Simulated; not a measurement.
# FeF3 (ReO3 type): a single-point run

The task is a single-point run on FeF3 (ReO3 type). The structure is shown as the input types it.

Program: an electronic-structure code. Level of theory: DFT PBE+U, scalar-relativistic, plane waves, PAW. These are calculated values, not measurements.

4 further runs of the same task are left out: 2 that didn't finish, 2 set aside as unsound or not needed. Runs told in other sessions of the task aren't counted.

## Step 1: Starting point

The structure is cubic, space group Pm-3m (No. 221). The conventional cell has a = 3.905 Å, b = 3.905 Å, c = 3.905 Å, α = 90.00°, β = 90.00°, γ = 90.00°. Fe (site symmetry m-3m) has 6 F at 1.95 Å in its first shell of neighbours. F (site symmetry 4/mmm) has 2 Fe at 1.95 Å in its first shell of neighbours.

As a file:

```
CELL_PARAMETERS angstrom
3.90541 0.00000 3.90541
0.00000 3.90541 3.90541
0.00000 0.00000 7.81081
ATOMIC_POSITIONS crystal
Fe 0.00000 0.00000 0.00000
F 0.50000 0.00000 0.75000
F 0.00000 0.00000 0.25000
F 0.00000 0.50000 0.75000
Fe 0.00000 0.00000 0.50000
F 0.50000 0.00000 0.25000
F 0.00000 0.00000 0.75000
F 0.00000 0.50000 0.25000
```

## Step 2: Running it

Contents of input.yaml:

```yaml
crystal:
  lattice:
    - [3.9054059157, 0.0, 3.9054059157]
    - [0.0, 3.9054059157, 3.9054059157]
    - [0.0, 0.0, 7.8108118314]
  atoms:
    - { symbol: Fe, position: [0.0, 0.0, 0.0], spin: 5.0 }
    - { symbol: F, position: [0.5, 0.0, 0.75] }
    - { symbol: F, position: [0.0, 0.0, 0.25] }
    - { symbol: F, position: [0.0, 0.5, 0.75] }
    - { symbol: Fe, position: [0.0, 0.0, 0.5], spin: -5.0 }
    - { symbol: F, position: [0.5, 0.0, 0.25] }
    - { symbol: F, position: [0.0, 0.0, 0.75] }
    - { symbol: F, position: [0.0, 0.5, 0.25] }
basis:
  ecutwfc: 420
  ecutrho_ratio: 4
kpoints:
  mp_grid: { grid: [6, 6, 3] }
hamiltonian:
  xc: pbe
  hubbard: { sites: [{ species: Fe, l: d, u_eff: 4.0 }] }
scf:
  occupations: { method: gaussian, width: 1.0 }
  max_iter: 80
output:
  forces: true
  stress: true
magnetization:
  spin_polarized: true
```

The run is started by

```
dft run input.yaml --threads 2 --pin off --max-ram 2662MiB --backend cpu --events-out ev --progress --plain --runs-dir out
```

Q: Will this input give a usable result? If not, why, and what should change?

The run converged and reported no error, with warnings (given moment on shells). Its log warns: «where an SCF of this run starts from atoms to list the orders of its open shells, Fe (site 0, from 0) starts with 4.00 μB on its 3d shell ...»

The suspect setting: scf.occupations.width is 1.0. A smearing this wide moves electrons out of filled levels into empty ones.

Run again and compare: set scf.occupations.width to 0.05.

Of two timed runs behind this (inputs of 8 atoms), the shorter took 3.5 s of wall time and the longer 65 s, on 2 threads of Arm Neoverse V2. The hosts were shared, so the times are rough. The program was a development build.
